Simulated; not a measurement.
Sn2S3 at a changed volume: ³³S NMR of the central transition

Cell: an entry of the Crystallography Open Database (COD), relaxed with PBE at fixed cell and then changed (volume scaled by 1.06, ions relaxed).

Space group Pnma (No. 62); a = 9.0378, b = 3.8205, c = 14.2950 Å.

```
site  Wyckoff  site symmetry       x       y       z
 Sn1       4c            .m.  0.1631  0.2500  0.9496
 Sn5       4c            .m.  0.4792  0.7500  0.8346
  S9       4c            .m.  0.2856  0.2500  0.7906
 S13       4c            .m.  0.9816  0.7500  0.8941
 S17       4c            .m.  0.3377  0.7500  0.0050
```

One atom of each set is listed.

Level of theory: DFT, PBE, plane waves and PAW, scalar-relativistic, 420 eV cutoff, Γ-centred 4×9×3 k-points, Fermi–Dirac smearing 0.02 eV.

³³S has I = 3/2 and Q = -69.40 mb (Pyykkö 2018); at 11.7 T its Larmor frequency is ν₀ = 38.3 MHz. Only the quadrupole interaction is simulated: positions count from each site's isotropic chemical shift, and shift anisotropy, dipolar and J coupling are left out.

Task: Give C_Q, η, the quadrupolar product P_Q = |C_Q|(1 + η²/3)^½, the second-order isotropic shift and the breadth of the pattern (static powder) for each S site.

Result: 

```
site                               first shell  C_Q (MHz)     η  P_Q (MHz)  δ_QIS (ppm)  breadth (kHz)
  S9                       3 Sn at 2.53–2.67 Å      -9.68  0.34       9.87        -1661            416
 S13  3 Sn at 2.59–2.64 Å; also 1 Sn at 3.27 Å       8.04  0.42       8.27        -1167            302
 S17                       3 Sn at 2.60–2.75 Å       9.05  0.99       10.4        -1855            533
```

δ_QIS = −(ν_Q²/30ν₀²)[I(I+1) − 3/4](1 + η²/3) × 10⁶ ppm with ν_Q = 3|C_Q|/[2I(2I−1)]; it falls as 1/B₀² in ppm, and the breadth as 1/B₀ in kHz.

Without spin–orbit coupling (the program notes it for Sn) the gradients can shift by some per cent, and by up to a factor of two, as the program warns.

Run time: the run behind this (20 atoms in its input) took 2.4 min on 4 threads of Arm Neoverse V1, with a peak memory of 2.3 GiB. The command was `dft run input.yaml --threads 4 --pin off --max-ram 8192MiB --backend cpu --events-out ev --progress --plain --runs-dir out`. The host was shared with other jobs. The program was a development build.
